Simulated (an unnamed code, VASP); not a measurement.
## Two plane-wave programs on ZnO

File INCAR:

```
PREC = Accurate
ENCUT = 520
EDIFF = 1E-6
ISMEAR = 0
SIGMA = 0.1
LREAL = False
LASPH = True
NELM = 100
ALGO = Normal
ISIF = 2
LWAVE = False
LCHARG = False
LDIPOL = True
IDIPOL = 3
DIPOL = 0.5 0.5 0.500
GGA = PE
IVDW = 12
NBANDS = 16
```

The input KPOINTS:

```
regular mesh
0
Gamma
  6 6 1
```

POSCAR

```
ZnO
1.0
    3.1904657967      0.0000000000      0.0000000000
   -1.5952328984      2.7630244299      0.0000000000
    0.0000000000      0.0000000000     28.0000000000
Zn O
1 1
Direct
    0.3333333333      0.6666666667      0.5067142857
    0.6666666667      0.3333333333      0.4932857143
```

Input for the unnamed code:

```yaml
crystal:
  lattice:
    - [3.1904657967, 0.0, 0.0]
    - [-1.5952328984, 2.7630244299, 0.0]
    - [0.0, 0.0, 28.0]
  atoms:
    - { symbol: Zn, position: [0.3333333333, 0.6666666667, 0.5067142857] }
    - { symbol: O, position: [0.6666666667, 0.3333333333, 0.4932857143] }
  periodic: [true, true, false]
basis:
  ecutwfc: 420
kpoints:
  mp_grid: { grid: [6, 6, 1] }
hamiltonian:
  xc: pbe
  dispersion: d3bj
scf:
  occupations: { method: gaussian, width: 0.1 }
output:
  forces: true
  stress: true
  eigenvalues: true
```

The cell was built by a generator and needn't be a form met in nature.

Alike in both runs: task single point; functional PBE; dispersion D3(BJ); k mesh 6 × 6 × 1; occupations gaussian, width 0.1 eV; no spin polarisation.

|  | VASP | unnamed code |
| --- | --- | --- |
| version | VASP 6.6.1 | unnamed code |
| potentials or method | VASP PAW PBE potentials, release 64 (Zn, O) | scalar-relativistic, plane waves, PAW |
| plane-wave cutoff (eV) | 520 | 420 |
| valence electrons in the cell | 18 | 18 |

```csv
,VASP,unnamed code,unnamed code less VASP
gap on the k mesh at the Fermi level (eV),1.40,1.41,+0.007
least direct gap on the mesh (eV),1.40,1.41,+0.007
rms of the force components (eV/Å),0.545,0.564,+0.0188
```

Atom by atom the forces differ by 0.019 eV/Å (rms over components). With one functional, cell and mesh, what is left measures potentials, basis and numerics.

As with any semilocal functional, this PBE gap is likely too small.
